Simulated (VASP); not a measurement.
# CsI in VASP 6.6.1, single-point calculation

INCAR

```
IBRION = -1
NSW = 0
NELM = 120
ENCUT = 520
LWAVE = .FALSE.
GGA = PE
ISMEAR = -1
LCHARG = .FALSE.
NBANDS = 9
LASPH = .TRUE.
ISIF = 2
SIGMA = 0.02
LREAL = .FALSE.
EDIFF = 1E-7
PREC = Accurate
```

KPOINTS

```
KPOINTS created by Atomic Simulation Environment
0
Gamma
6 6 6
0 0 0
```

POSCAR

```
Cs I
 1.0000000000000000
     0.0778642160000000    3.9710750175000000    3.9710750175000000
     3.9710750175000000    0.0778642160000000    3.9710750175000000
     3.9710750175000000    3.9710750175000000    0.0778642160000000
 Cs  I
   1   1
Cartesian
  0.0000000000000000  0.0000000000000000  0.0000000000000000
  4.0100071254999996  4.0100071254999996  4.0100071254999996
```

The recommended PBE PAW datasets give the neutral cell 16 valence electrons.

Command

```
mpirun -np 1 vasp_std
```

OSZICAR

```
N       E                     dE             d eps       ncg     rms          rms(c)
DAV:   1     0.105752381981E+03    0.10575E+03   -0.59878E+03   576   0.141E+03
DAV:   2     0.181575196184E+01   -0.10394E+03   -0.10177E+03  1022   0.201E+02
DAV:   3    -0.554183612531E+01   -0.73576E+01   -0.73533E+01   625   0.700E+01
DAV:   4    -0.565242556249E+01   -0.11059E+00   -0.11052E+00   629   0.107E+01
DAV:   5    -0.565435093448E+01   -0.19254E-02   -0.19249E-02   623   0.143E+00    0.160E+00
DAV:   6    -0.550707944541E+01    0.14727E+00   -0.28150E-01   612   0.265E+00    0.127E+00
DAV:   7    -0.549176064611E+01    0.15319E-01   -0.20767E-01   615   0.237E+00    0.686E-01
DAV:   8    -0.550390821571E+01   -0.12148E-01   -0.14902E-02   586   0.965E-01    0.875E-02
DAV:   9    -0.550628454640E+01   -0.23763E-02   -0.35314E-03   603   0.442E-01    0.115E-01
DAV:  10    -0.550651516437E+01   -0.23062E-03   -0.27619E-04   607   0.142E-01    0.187E-02
DAV:  11    -0.550651797158E+01   -0.28072E-05   -0.13563E-04   608   0.654E-02    0.552E-03
DAV:  12    -0.550652652716E+01   -0.85556E-05   -0.16373E-05   595   0.364E-02    0.204E-03
DAV:  13    -0.550652684801E+01   -0.32086E-06   -0.43618E-07   628   0.465E-03    0.799E-04
DAV:  14    -0.550652699132E+01   -0.14330E-06   -0.18469E-07   558   0.385E-03    0.505E-04
DAV:  15    -0.550652695296E+01    0.38355E-07   -0.21345E-08   342   0.905E-04
   1 F= -.55065270E+01 E0= -.55065270E+01  d E =-.896158E-12
```

From OUTCAR

```
k-points           NKPTS =     32   k-points in BZ     NKDIM =     32   number of bands    NBANDS=      9

   NELECT =      16.0000    total number of electrons

   dimension x,y,z NGX =    42 NGY =   42 NGZ =   42
   dimension x,y,z NGXF=    84 NGYF=   84 NGZF=   84

  energy-cutoff  :      520.00
  volume of cell :      121.56
      direct lattice vectors                 reciprocal lattice vectors
     0.077864216  3.971075018  3.971075018    -0.129675580  0.127181819  0.127181819
     3.971075018  0.077864216  3.971075018     0.127181819 -0.129675580  0.127181819
     3.971075018  3.971075018  0.077864216     0.127181819  0.127181819 -0.129675580

 k-points in reciprocal lattice and weights: KPOINTS created by Atomic Simulation Env
   0.00000000  0.00000000  0.00000000       0.005
   0.16666667 -0.00000000  0.00000000       0.028
   0.33333333 -0.00000000  0.00000000       0.028
   0.50000000  0.00000000  0.00000000       0.014
   0.16666667  0.16666667  0.00000000       0.028
   0.33333333  0.16666667 -0.00000000       0.056
   0.50000000  0.16666667 -0.00000000       0.056
  -0.33333333  0.16666667 -0.00000000       0.056
   ...

 E-fermi :  -0.3509

 k-point     1 :       0.0000    0.0000    0.0000
  band No.  band energies     occupation
      1     -20.8448      2.00000
      2     -11.0105      2.00000
      3      -7.6387      2.00000
      4      -7.6385      2.00000
      5      -7.6385      2.00000
      6      -0.8633      2.00000
      7      -0.8261      2.00000
      8      -0.8261      2.00000
      9       3.0110      0.00000

 k-point     2 :       0.1667   -0.0000    0.0000
  band No.  band energies     occupation
      1     -20.8432      2.00000
      2     -11.0185      2.00000
      3      -7.6403      2.00000
      4      -7.6394      2.00000
      5      -7.6304      2.00000
      6      -1.0572      2.00000
      7      -0.9459      2.00000
      8      -0.9100      2.00000
      9       3.5267      0.00000

 k-point     3 :       0.3333   -0.0000    0.0000
  band No.  band energies     occupation
      1     -20.8398      2.00000
      2     -11.0346      2.00000
      3      -7.6440      2.00000
      4      -7.6408      2.00000
      5      -7.6142      2.00000
      6      -1.4233      2.00000
      7      -1.1074      2.00000
      8      -1.0652      2.00000
      9       4.5302      0.00000

 k-point     4 :       0.5000    0.0000    0.0000
  band No.  band energies     occupation
      1     -20.8381      2.00000
      2     -11.0425      2.00000
      3      -7.6458      2.00000
      4      -7.6415      2.00000
      5      -7.6062      2.00000
      6      -1.5790      2.00000
      7      -1.1824      2.00000
      8      -1.1375      2.00000
      9       4.9861      0.00000

 k-point     5 :       0.1667    0.1667    0.0000
  band No.  band energies     occupation
      1     -20.8427      2.00000
      2     -11.0173      2.00000
      3      -7.6537      2.00000
      4      -7.6524      2.00000
      5      -7.6185      2.00000
      6      -1.1730      2.00000
      7      -0.8884      2.00000
      8      -0.8625      2.00000
      9       3.5699      0.00000

 ...

  Total       -0.0104394     -0.0104394     -0.0104394     -0.0379847     -0.0379847     -0.0379847
  in kB       -0.1375922     -0.1375922     -0.1375922     -0.5006429     -0.5006429     -0.5006429
  external PRESSURE =      -0.1375922 kB  Pullay stress =       0.0000000 kB

 POSITION                                       TOTAL-FORCE (eV/Angst)
 -----------------------------------------------------------------------------------
      0.00000      0.00000      0.00000        -0.000000     -0.000000     -0.000000
      4.01001      4.01001      4.01001         0.000000      0.000000      0.000000
 -----------------------------------------------------------------------------------
    total drift:                               -0.000000     -0.000000     -0.000000

  FREE ENERGIE OF THE ION-ELECTRON SYSTEM (eV)
  ---------------------------------------------------
  free  energy   TOTEN  =        -5.5065269530 eV

  energy  without entropy=       -5.5065269530  energy(sigma->0) =       -5.50652695
```

It converged. Results: gap between bands v and c on the k mesh 3.84 eV; least direct gap on the k mesh 3.84 eV; pressure 0.0 GPa. Band v is the last that the valence electrons fill when counted band by band, and c is the next.

On sound settings PBE gives a gap of 3.84 eV on its mesh and a pressure of 0.0 GPa for the intended cell.

The run took about 34 s on one core of a shared host (Intel Xeon Platinum 8488C) and held 0.26 GiB at most.
